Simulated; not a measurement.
# Mo₂N at a changed volume — 97Mo nuclear quadrupole resonance

Cell: an entry of the Crystallography Open Database (COD), relaxed with PBE at fixed cell and then changed (volume scaled by 1.06, ions relaxed).

```cif
data_Mo2N
_symmetry_space_group_name_H-M 'I4_1/amd:1'
_symmetry_Int_Tables_number 141
_cell_length_a 4.2824
_cell_length_b 4.2824
_cell_length_c 8.1569
_cell_angle_alpha 90.000
_cell_angle_beta 90.000
_cell_angle_gamma 90.000
loop_
_atom_site_label
_atom_site_type_symbol
_atom_site_symmetry_multiplicity
_atom_site_Wyckoff_symbol
_atom_site_fract_x
_atom_site_fract_y
_atom_site_fract_z
Mo Mo 8 e 0.0000 0.0000 0.2587
N N 4 a 0.0000 0.0000 0.0000
```

One atom of each set is listed; the run and its k-mesh use a cell of 6 atoms with edges of 5.08, 5.08, 5.08 Å.

All values are calculated (DFT, PBE, plane waves and PAW, scalar-relativistic, 420 eV cutoff, Γ-centred 16×16×16 k-points, Fermi–Dirac smearing 0.05 eV), not measured.

97Mo: I = 5/2, Q = 255.0 mb (year-2017 value). Static lattice, zero field.

**Question.** Predict the zero-field 97Mo lines of each site.

**Answer.** For I = 5/2 and η = 0 the lines are 3|C_Q|/20 and twice that; η pulls their ratio below 2.

```json
{"site": "Mo", "atoms": "4", "V_zz (10²¹ V/m²)": "-4.62", "C_Q (MHz)": "-28.5", "η": "0.15", "line frequencies (MHz)": "4.38, 8.52"}
```

**Question.** And for Mo-95 (I = 5/2, Q = -22.00 mb) on Mo?

**Answer.** C_Q scales with Q to 2.46 MHz, with lines at 0.378, 0.735 MHz.

At Mo V_zz stands upright on the plane through its three neighbours (within 1°).

The run finds no gap above 0.1 eV (a metal, or nearly one), so the gradients can move by 10 % or more with the k-mesh. Without spin–orbit coupling (the program notes it for Mo) the gradients can shift by some per cent, and by up to a factor of two, as the program warns. At this changed cell the PBE pressure is -8 GPa.

The relaxation (3 steps) took 1.9 min of wall time (1.9 min of CPU time) and 1.2 GiB at its peak, on 1 thread of Intel Xeon 6975P-C (Granite Rapids) (x86_64; 16 cores open to the job, memory cap 3.0 GiB, no GPU), a shared host with a load of 1.1 a core.
